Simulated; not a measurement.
Computed with DFT PBE, scalar-relativistic, plane waves, PAW. All cells share a 420 eV cutoff and Γ-centred k meshes spaced at most about 0.3 Å⁻¹ (about 0.25 or finer for metals, 2π included). Spin is collinear in cells that carry moments; the others ran without spin or lost their moments.

These are static total energies at zero pressure.

Compare these two cells of Mn2MoN3, each relaxed at this level.

A. (opposed moments near 2.5 μB on the magnetic atoms, averaged by element; signs in the order of the file + + − − 0 0 0 0 0 0 0 0)

```
CELL_PARAMETERS angstrom
2.89453 0.00000 0.00000
-1.44726 2.50673 0.00000
0.00000 0.00000 15.13026
ATOMIC_POSITIONS crystal
Mn 0.33333 0.66667 0.07598
Mn 0.66667 0.33333 0.92402
Mn 0.33333 0.66667 0.57598
Mn 0.66667 0.33333 0.42402
Mo 0.00000 0.00000 0.75000
Mo 0.00000 0.00000 0.25000
N 0.33333 0.66667 0.84154
N 0.66667 0.33333 0.15846
N 0.00000 0.00000 0.00000
N 0.33333 0.66667 0.34154
N 0.66667 0.33333 0.65846
N 0.00000 0.00000 0.50000
```

B. (no moments)

```
CELL_PARAMETERS angstrom
2.94594 0.00000 0.00000
-1.47297 2.55126 0.00000
0.00000 0.00000 7.02136
ATOMIC_POSITIONS crystal
Mn 0.33333 0.66667 0.63557
Mn 0.66667 0.33333 0.36444
Mo 0.00000 0.00000 0.00000
N 0.33333 0.66667 0.18923
N 0.66667 0.33333 0.81077
N 0.00000 0.00000 0.50000
```

Task: Which magnetic state is lower, and by how much?

Result: A is lower, by 198 meV/atom. The two are one arrangement of atoms in two magnetic states, so this is the energy between those states, with the strain that each brings. A has Mn and Mo ordered on rock salt sites, space group P-3m1 (No. 164), 9.1 Å³/atom and no gap on its mesh; B has Mn and Mo ordered on rock salt sites, space group P-3m1 (No. 164), 8.8 Å³/atom and no gap. The lower one is the more open, so pressure narrows the difference. In A, Mn is surrounded by 6 N at 2.03–2.09 Å, 9 Mn at 2.84–2.89 Å and 3 Mo at 3.12 Å; Mo has 6 N at 2.17 Å, 6 Mo at 2.89 Å and 6 Mn at 3.12 Å; N on a site of symmetry 3m is surrounded by 3 Mn at 2.09 Å and 3 Mo at 2.17 Å; 1 more site not described. In B, Mn is surrounded by 3 N at 1.95 Å, 3 N at 2.10 Å, 3 Mn at 2.55 Å, 6 Mn at 2.95 Å and 3 Mo at 3.07 Å; Mo is surrounded by 6 N at 2.16 Å, 6 Mo at 2.95 Å and 6 Mn at 3.07 Å; around N on a site of symmetry 3m lie 3 Mn at 2.10 Å and 3 Mo at 2.16 Å; 1 more site not described. Both come from invented guesses.

Another magnetic order may lie lower. Cells relaxed within their symmetry can be saddle points.
